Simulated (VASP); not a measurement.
# Quasiparticle energies of InP in VASP, part 5 of 6

Wanted: how far GW moves the Kohn-Sham levels of InP. The cell is of the zinc-blende type, one of the forms listed for this formula. The start is a cell from a database of measured crystal structures.

VASP 6.6.1, plane waves and PAW; the level of theory is named at each step.

So far, quasiparticle gap on the mesh (eV): step 3 (G0W0, functional r2SCAN, start r2SCAN, G0W0 on r2SCAN) 1.47; step 7 (G0W0, functional HSE with 0.08 exact exchange, start HSE with 0.08 exact …) 1.38; step 10 (G0W0, functional HSE with 0.16 exact exchange, start HSE with 0.16 exact …) 1.51; step 13 (G0W0, functional HSE with 0.25 exact exchange, start HSE with 0.25 exact …) 1.65.

The database entry behind the starting cell differs from later determinations by our own check (0.1 to 0.3 % short, probably kX units), so it need not match the best structure at ambient conditions.

## 16. G0W0, functional HSE with 0.33 exact exchange, start HSE with 0.33 exact exchange

This step: G0W0 on HSE with 0.33 exact exchange; plane waves and PAW (In_d_GW, P_GW) (VASP 6.6.1).

One pass of GW corrects the levels to first order, with G and W from the starting orbitals.

The input, INCAR:

```
SYSTEM = InP
PREC = Accurate
ENCUT = 300
ISMEAR = 0
SIGMA = 0.01
LREAL = .FALSE.
LHFCALC = .TRUE.
AEXX = 0.33
GGA = PE
LASPH = .TRUE.
NBANDS = 152
PRECFOCK = Fast
HFSCREEN = 0.2
ALGO = EVGW0
NELMGW = 1
ENCUTGW = 120
NOMEGA = 64
NBANDSGW = 24
LWAVE = .FALSE.
LCHARG = .FALSE.
```

The input, POSCAR:

```
InP
1.0
    0.0000000000      2.9305000000      2.9305000000
    2.9305000000      0.0000000000      2.9305000000
    2.9305000000      2.9305000000      0.0000000000
In P
1 1
Direct
    0.0000000000      0.0000000000      0.0000000000
    0.7500000000      0.7500000000      0.7500000000
```

The input, KPOINTS:

```
Automatic mesh
0
Gamma
6 6 6
0 0 0
```

The projector-augmented-wave data sets are In_d_GW and P_GW (PBE family, release 64).

The WAVECAR or CHGCAR of an earlier step is read.

The run is started by

```bash
mpirun -np 8 vasp_std
```

What it wrote:

```text
[banner, memory and clock lines left out]
running    8 mpi-ranks, on    1 nodes
[...]
[... a notice as in an earlier step ...]

 [... a notice as in an earlier step ...]

 LDA part: xc-table for (Slater+PW92), standard interpolation
 found WAVECAR, reading the header
 POSCAR, INCAR and KPOINTS ok, starting setup
[...]
reading WAVECAR
 the WAVECAR file was read successfully
 initial charge from wavefunction
 available memory per node:     26.00 GB, setting MAXMEM to     26624

 The Fermi energy was updated, please check that it is located mid-gap
 values below the HOMO (VB) or above the LUMO (CB) will cause erroneous energies
 E-fermi :   4.2273

 calculate exact exchange contribution
 the WAVEDER file was read successfully
energies w=
    0.000    0.000    0.434    0.000    0.867    0.000    1.299    0.000
    1.727    0.000    2.152    0.000    2.572    0.000    2.988    0.000
    3.398    0.000    3.803    0.000    4.202    0.000    4.596    0.000
[...]
total number of BLAS operations       2808.99 Gflops
NQ=  12   -0.3333    0.3333    0.0000,
|.........|.........|.........|.........|.........|.........|.........|.........
 performed      16645000 updates of chi_q(r,r)
 total number of BLAS operations       3061.10 Gflops
NQ=  13    0.5000    0.5000    0.0000,
|.........|.........|.........|.........|.........|.........|.........|.........
 performed      17536000 updates of chi_q(r,r)
 total number of BLAS operations       3221.58 Gflops
NQ=  14    0.5000    0.3333    0.1667,
|.........|.........|.........|.........|.........|.........|.........|.........
 performed      19551000 updates of chi_q(r,r)
 total number of BLAS operations       3584.32 Gflops
NQ=  15   -0.3333    0.3333    0.1667,
|.........|.........|.........|.........|.........|.........|.........|.........
 performed      21449000 updates of chi_q(r,r)
 total number of BLAS operations       3926.04 Gflops
NQ=  16   -0.3333    0.5000    0.1667,
|.........|.........|.........|.........|.........|.........|.........|.........
 performed      23019000 updates of chi_q(r,r)
 total number of BLAS operations       4208.66 Gflops
 resolving degeneracies of screened two electron integrals

 calculate QP shifts <psi_nk| G(iteration)W_0 |psi_nk>: iteration 1
 entering main loop
```

Run time: 2.2 min. Hardware: 8 MPI ranks of Intel Xeon 6975P-C (Granite Rapids), shared host; peak memory 2.9 GiB; 17 min of CPU time.

Parts of OUTCAR (step 16):

```text
 QP shifts <psi_nk| G(iteration)W_0 |psi_nk>: iteration 1
 for sc-GW calculations column KS-energies equals QP-energies in previous step
 and V_xc(KS)=  KS-energies - (<T + V_ion + V_H > + <T+V_H+V_ion>^1  + <V_x>^1)
 k-point   1 :       0.0000    0.0000    0.0000
  band No.  KS-energies  QP-energies   sigma(KS)   V_xc(KS)     V^pw_x(r,r')   Z            occupation Imag(sigma)
    ...
      6      -9.7911      -8.9163     -12.1751     -13.4938     -18.2641       0.6634       2.0000       0.8398
      7       3.3417       3.2482     -12.9179     -12.7993     -13.9768       0.7877       2.0000       0.0366
      8       3.3417       3.2482     -12.9179     -12.7993     -13.9768       0.7877       2.0000       0.0366
      9       3.3417       3.2482     -12.9179     -12.7993     -13.9768       0.7877       2.0000       0.0366
     10       5.1130       5.0156     -10.3169     -10.1956      -6.6840       0.8027       0.0000      -0.0301
     11       8.5614       8.4582      -9.4791      -9.3493      -5.4136       0.7952       0.0000      -0.0477
     12       8.5614       8.4582      -9.4791      -9.3493      -5.4136       0.7952       0.0000      -0.0477
     13       8.5614       8.4582      -9.4791      -9.3493      -5.4136       0.7952       0.0000      -0.0477
    ...

[... 2 parts as in an earlier step ...]

[... 1 further part left out ...]
[key lines of the parts left out:]
E-fermi :   4.2273
```

GW takes the gap from 1.771 to 1.767 eV. That is +293 meV against G0W0 on r2SCAN. Spin-orbit coupling is left out. The value holds for 152 bands, ENCUTGW = 120 eV and this mesh, and isn't shown to be converged in them.

## 17. Another starting point, functional HSE with 0.42 exact exchange

This step: HSE with 0.42 exact exchange; plane waves and PAW (In_d_GW, P_GW) (VASP 6.6.1).

To see how much the result owes to its start, the ground state is made again with HSE with 0.42 exact exchange. A small SIGMA keeps every occupation at zero or full.

The input, INCAR:

```
SYSTEM = InP
PREC = Accurate
ENCUT = 300
EDIFF = 1E-08
NELM = 100
ISMEAR = 0
SIGMA = 0.01
LREAL = .FALSE.
ALGO = Normal
LHFCALC = .TRUE.
AEXX = 0.42
GGA = PE
LASPH = .TRUE.
NBANDS = 15
PRECFOCK = Fast
LORBIT = 11
LWAVE = .TRUE.
LCHARG = .FALSE.
KPAR = 8
HFSCREEN = 0.2
```

POSCAR is that of step 16.

KPOINTS is that of step 16.

The run is started by

```bash
mpirun -np 8 vasp_std
```

What it wrote:

```text
[... set-up lines as in an earlier step ...]
 entering main loop
       N       E                     dE             d eps       ncg     rms          rms(c)
DAV:   1    -0.110857156469E+02   -0.11086E+02   -0.77828E-01   741   0.265E+01    0.946E-01
DAV:   2    -0.111048453532E+02   -0.19130E-01   -0.68219E-02   819   0.353E+00    0.914E-01
DAV:   3    -0.111033220792E+02    0.15233E-02   -0.63592E-03   810   0.285E+00    0.535E-01
DAV:   4    -0.111025188743E+02    0.80320E-03   -0.80876E-04   769   0.104E+00    0.302E-01
[...]
DAV:  12    -0.111021919060E+02    0.75250E-07   -0.47253E-08   848   0.259E-03    0.453E-03
DAV:  13    -0.111021918882E+02    0.17769E-07   -0.13916E-08   564   0.190E-03    0.270E-03
DAV:  14    -0.111021918812E+02    0.70158E-08   -0.16179E-08   590   0.139E-03
   1 F= -.11102192E+02 E0= -.11102192E+02  d E =-.410700E-83
 writing wavefunctions
```

Elapsed: 77 s, on 8 MPI ranks; peak memory 1.9 GiB.

From OUTCAR (step 17):

```text
 POSITION                                       TOTAL-FORCE (eV/Angst)
 -----------------------------------------------------------------------------------
      0.00000      0.00000      0.00000         0.000000      0.000000      0.000000
      4.39575      4.39575      4.39575        -0.000000     -0.000000     -0.000000
 -----------------------------------------------------------------------------------
    total drift:                               -0.000010     -0.000001     -0.000004

  FREE ENERGIE OF THE ION-ELECTRON SYSTEM (eV)
  ---------------------------------------------------
  free  energy   TOTEN  =       -11.1021918812 eV

  energy  without entropy=      -11.1021918812  energy(sigma->0) =      -11.10219188

[... 2 parts as in an earlier step ...]

[... 1 further part left out ...]
[key lines of the parts left out:]
E-fermi :   3.3045
```

## 18. Empty bands, functional HSE with 0.42 exact exchange

ALGO = Exact makes the empty bands from the converged ground state in one step. LOPTICS writes the k-derivatives of the orbitals (WAVEDER), which give the long-wavelength limit of the screening.

The input, INCAR:

```
SYSTEM = InP
PREC = Accurate
ENCUT = 300
ISMEAR = 0
SIGMA = 0.01
LREAL = .FALSE.
LHFCALC = .TRUE.
AEXX = 0.42
GGA = PE
LASPH = .TRUE.
NBANDS = 152
PRECFOCK = Fast
HFSCREEN = 0.2
ALGO = Exact
NELM = 1
LWAVE = .TRUE.
LCHARG = .FALSE.
LOPTICS = .TRUE.
NEDOS = 1000
CSHIFT = 0.1
```

POSCAR is that of step 17.

KPOINTS is that of step 17.

The run starts from files that an earlier step left in the folder.

The run is started by

```bash
mpirun -np 8 vasp_std
```

What it wrote:

```text
[... set-up lines as in an earlier step ...]
 entering main loop
       N       E                     dE             d eps       ncg     rms          rms(c)
DIA:   1    -0.111021918855E+02   -0.11102E+02    0.00000E+00     0   0.000E+00
   1 F= -.11102192E+02 E0= -.11102192E+02  d E =-.604268E-55
 writing wavefunctions
 optical routines
 imaginary and real dielectric function
 recalculating local potential from charge density
 direction            1
 direction            2
 direction            3
```

Wall time 6.5 min (8 MPI ranks); peak memory 2 GiB.

Parts of OUTCAR (step 18):

```text
 POSITION                                       TOTAL-FORCE (eV/Angst)
 -----------------------------------------------------------------------------------
      0.00000      0.00000      0.00000        -0.000000     -0.000000     -0.000000
      4.39575      4.39575      4.39575         0.000000      0.000000      0.000000
 -----------------------------------------------------------------------------------
    total drift:                               -0.000015     -0.000012     -0.000009

  FREE ENERGIE OF THE ION-ELECTRON SYSTEM (eV)
  ---------------------------------------------------
  free  energy   TOTEN  =       -11.1021918855 eV

  energy  without entropy=      -11.1021918855  energy(sigma->0) =      -11.10219189

[... 2 parts as in an earlier step ...]

[... 1 further part left out ...]
[key lines of the parts left out:]
E-fermi :   3.2779
```

## 19. G0W0, functional HSE with 0.42 exact exchange, start HSE with 0.42 exact exchange

This step: G0W0 on HSE with 0.42 exact exchange; plane waves and PAW (In_d_GW, P_GW) (VASP 6.6.1).

G0W0 keeps orbitals and screening fixed and shifts each of the lowest NBANDSGW levels once.

The input, INCAR:

```
SYSTEM = InP
PREC = Accurate
ENCUT = 300
ISMEAR = 0
SIGMA = 0.01
LREAL = .FALSE.
LHFCALC = .TRUE.
AEXX = 0.42
GGA = PE
LASPH = .TRUE.
NBANDS = 152
PRECFOCK = Fast
HFSCREEN = 0.2
ALGO = EVGW0
NELMGW = 1
ENCUTGW = 120
NOMEGA = 64
NBANDSGW = 24
LWAVE = .FALSE.
LCHARG = .FALSE.
```

POSCAR is that of step 18.

KPOINTS is that of step 18.

The WAVECAR or CHGCAR of an earlier step is read.

The run is started by

```bash
mpirun -np 8 vasp_std
```

What it wrote:

```text
[banner, memory and clock lines left out]
running    8 mpi-ranks, on    1 nodes
[...]
[... a notice as in an earlier step ...]

 [... a notice as in an earlier step ...]

 LDA part: xc-table for (Slater+PW92), standard interpolation
 found WAVECAR, reading the header
 POSCAR, INCAR and KPOINTS ok, starting setup
[...]
reading WAVECAR
 the WAVECAR file was read successfully
 initial charge from wavefunction
 available memory per node:     25.50 GB, setting MAXMEM to     26114

 The Fermi energy was updated, please check that it is located mid-gap
 values below the HOMO (VB) or above the LUMO (CB) will cause erroneous energies
 E-fermi :   4.2180

 calculate exact exchange contribution
 the WAVEDER file was read successfully
energies w=
    0.000    0.000    0.450    0.000    0.899    0.000    1.345    0.000
    1.789    0.000    2.229    0.000    2.665    0.000    3.095    0.000
    3.521    0.000    3.940    0.000    4.354    0.000    4.762    0.000
[...]
total number of BLAS operations       2808.99 Gflops
NQ=  12   -0.3333    0.3333    0.0000,
|.........|.........|.........|.........|.........|.........|.........|.........
 performed      16645000 updates of chi_q(r,r)
 total number of BLAS operations       3061.10 Gflops
NQ=  13    0.5000    0.5000    0.0000,
|.........|.........|.........|.........|.........|.........|.........|.........
 performed      17536000 updates of chi_q(r,r)
 total number of BLAS operations       3221.58 Gflops
NQ=  14    0.5000    0.3333    0.1667,
|.........|.........|.........|.........|.........|.........|.........|.........
 performed      19551000 updates of chi_q(r,r)
 total number of BLAS operations       3584.32 Gflops
NQ=  15   -0.3333    0.3333    0.1667,
|.........|.........|.........|.........|.........|.........|.........|.........
 performed      21449000 updates of chi_q(r,r)
 total number of BLAS operations       3926.04 Gflops
NQ=  16   -0.3333    0.5000    0.1667,
|.........|.........|.........|.........|.........|.........|.........|.........
 performed      23019000 updates of chi_q(r,r)
 total number of BLAS operations       4208.66 Gflops
 resolving degeneracies of screened two electron integrals

 calculate QP shifts <psi_nk| G(iteration)W_0 |psi_nk>: iteration 1
 entering main loop
```

It took 2 min on 8 MPI ranks; peak memory 3 GiB.

OUTCAR, selected parts (step 19):

```text
 QP shifts <psi_nk| G(iteration)W_0 |psi_nk>: iteration 1
 for sc-GW calculations column KS-energies equals QP-energies in previous step
 and V_xc(KS)=  KS-energies - (<T + V_ion + V_H > + <T+V_H+V_ion>^1  + <V_x>^1)
 k-point   1 :       0.0000    0.0000    0.0000
  band No.  KS-energies  QP-energies   sigma(KS)   V_xc(KS)     V^pw_x(r,r')   Z            occupation Imag(sigma)
    ...
      6     -10.3858      -9.1449     -12.2582     -14.0899     -18.2593       0.6774       2.0000       0.8436
      7       3.1694       3.1913     -12.9403     -12.9678     -14.0117       0.7961       2.0000       0.0336
      8       3.1694       3.1913     -12.9403     -12.9678     -14.0117       0.7961       2.0000       0.0336
      9       3.1694       3.1913     -12.9403     -12.9678     -14.0117       0.7961       2.0000       0.0336
     10       5.2666       5.0951     -10.1897      -9.9781      -6.5547       0.8104       0.0000      -0.0329
     11       8.7172       8.5402      -9.3884      -9.1683      -5.3755       0.8041       0.0000      -0.0492
     12       8.7172       8.5402      -9.3884      -9.1683      -5.3755       0.8041       0.0000      -0.0492
     13       8.7172       8.5402      -9.3884      -9.1683      -5.3755       0.8041       0.0000      -0.0492
    ...

[... 2 parts as in an earlier step ...]

[... 1 further part left out ...]
[key lines of the parts left out:]
E-fermi :   4.2180
```

GW takes the gap from 2.097 to 1.904 eV. That is +430 meV against G0W0 on r2SCAN. Spin-orbit coupling is left out. The value holds for 152 bands, ENCUTGW = 120 eV and this mesh, and isn't shown to be converged in them.

## 20. Another starting point, functional HSE with 0.50 exact exchange

This step: HSE with 0.50 exact exchange; plane waves and PAW (In_d_GW, P_GW) (VASP 6.6.1).

To see how much the result owes to its start, the ground state is made again with HSE with 0.50 exact exchange. EDIFF is tight for accurate orbitals, and a narrow smearing avoids fractional occupations.

The input, INCAR:

```
SYSTEM = InP
PREC = Accurate
ENCUT = 300
EDIFF = 1E-08
NELM = 100
ISMEAR = 0
SIGMA = 0.01
LREAL = .FALSE.
ALGO = Normal
LHFCALC = .TRUE.
AEXX = 0.5
GGA = PE
LASPH = .TRUE.
NBANDS = 15
PRECFOCK = Fast
LORBIT = 11
LWAVE = .TRUE.
LCHARG = .FALSE.
KPAR = 8
HFSCREEN = 0.2
```

POSCAR is that of step 19.

KPOINTS is that of step 19.

The run is started by

```bash
mpirun -np 8 vasp_std
```

What it wrote:

```text
[... set-up lines as in an earlier step ...]
 entering main loop
       N       E                     dE             d eps       ncg     rms          rms(c)
DAV:   1    -0.116349337818E+02   -0.11635E+02   -0.10727E+00   734   0.315E+01    0.109E+00
DAV:   2    -0.116664816618E+02   -0.31548E-01   -0.10268E-01   819   0.356E+00    0.110E+00
DAV:   3    -0.116643337248E+02    0.21479E-02   -0.93869E-03   810   0.337E+00    0.660E-01
DAV:   4    -0.116629812427E+02    0.13525E-02   -0.12845E-03   737   0.138E+00    0.376E-01
[...]
DAV:  14    -0.116624322458E+02    0.23564E-07   -0.13173E-08   559   0.164E-03    0.188E-03
DAV:  15    -0.116624322349E+02    0.10843E-07   -0.56736E-09   499   0.120E-03    0.112E-03
DAV:  16    -0.116624322268E+02    0.80665E-08   -0.26754E-09   429   0.804E-04
   1 F= -.11662432E+02 E0= -.11662432E+02  d E =-.112952E-13
 writing wavefunctions
```

The job ended after 83 s (8 MPI ranks; peak memory 1.9 GiB; 11 min of CPU time).

Parts of OUTCAR (step 20):

```text
 POSITION                                       TOTAL-FORCE (eV/Angst)
 -----------------------------------------------------------------------------------
      0.00000      0.00000      0.00000        -0.000000     -0.000000     -0.000000
      4.39575      4.39575      4.39575         0.000000      0.000000      0.000000
 -----------------------------------------------------------------------------------
    total drift:                               -0.000014     -0.000008     -0.000008

  FREE ENERGIE OF THE ION-ELECTRON SYSTEM (eV)
  ---------------------------------------------------
  free  energy   TOTEN  =       -11.6624322268 eV

  energy  without entropy=      -11.6624322268  energy(sigma->0) =      -11.66243223

[... 2 parts as in an earlier step ...]

[... 1 further part left out ...]
[key lines of the parts left out:]
E-fermi :   3.0593
```

## 21. Empty bands, functional HSE with 0.50 exact exchange

The next step needs empty bands that the ground-state run didn't converge, so the Hamiltonian is diagonalised exactly for NBANDS bands, in a single step. LOPTICS writes the k-derivatives of the orbitals (WAVEDER), which give the long-wavelength limit of the screening.

The input, INCAR:

```
SYSTEM = InP
PREC = Accurate
ENCUT = 300
ISMEAR = 0
SIGMA = 0.01
LREAL = .FALSE.
LHFCALC = .TRUE.
AEXX = 0.5
GGA = PE
LASPH = .TRUE.
NBANDS = 152
PRECFOCK = Fast
HFSCREEN = 0.2
ALGO = Exact
NELM = 1
LWAVE = .TRUE.
LCHARG = .FALSE.
LOPTICS = .TRUE.
NEDOS = 1000
CSHIFT = 0.1
```

POSCAR is that of step 20.

KPOINTS is that of step 20.

The run starts from files that an earlier step left in the folder.

The run is started by

```bash
mpirun -np 8 vasp_std
```

What it wrote:

```text
[... set-up lines as in an earlier step ...]
 entering main loop
       N       E                     dE             d eps       ncg     rms          rms(c)
DIA:   1    -0.116624322210E+02   -0.11662E+02    0.00000E+00     0   0.000E+00
   1 F= -.11662432E+02 E0= -.11662432E+02  d E =-.276460E-13
 writing wavefunctions
 optical routines
 imaginary and real dielectric function
 recalculating local potential from charge density
 direction            1
 direction            2
 direction            3
```

The job ended after 7.9 min (8 MPI ranks; peak memory 2.1 GiB; 53 min of CPU time).

Parts of OUTCAR (step 21):

```text
 POSITION                                       TOTAL-FORCE (eV/Angst)
 -----------------------------------------------------------------------------------
      0.00000      0.00000      0.00000         0.000000      0.000000      0.000000
      4.39575      4.39575      4.39575        -0.000000     -0.000000     -0.000000
 -----------------------------------------------------------------------------------
    total drift:                               -0.000015     -0.000013     -0.000010

  FREE ENERGIE OF THE ION-ELECTRON SYSTEM (eV)
  ---------------------------------------------------
  free  energy   TOTEN  =       -11.6624322210 eV

  energy  without entropy=      -11.6624322210  energy(sigma->0) =      -11.66243222

[... 2 parts as in an earlier step ...]

[... 1 further part left out ...]
[key lines of the parts left out:]
E-fermi :   3.0583
```

[end of part 5 of 6]

[Lines on the potential files, build, host, timing and source positions are cut from VASP's logs without a mark.]

[Logs are printed without paths, hosts, clocks, repeated set-up lines and the standing remarks that a program may print on its own settings, such as how far it seeks lower states.]

[Hosts, paths, dates, database ids (printed as entryN), source tags and the programs' standing remarks are cut or masked in the printed files.]

[Pressures printed for these runs are not shown converged in the cutoff: they can be off by several GPa and have the wrong sign.]

[In band tables of VASP the shares of atoms and orbitals are scaled to a sum of 1 inside the atoms' spheres.]
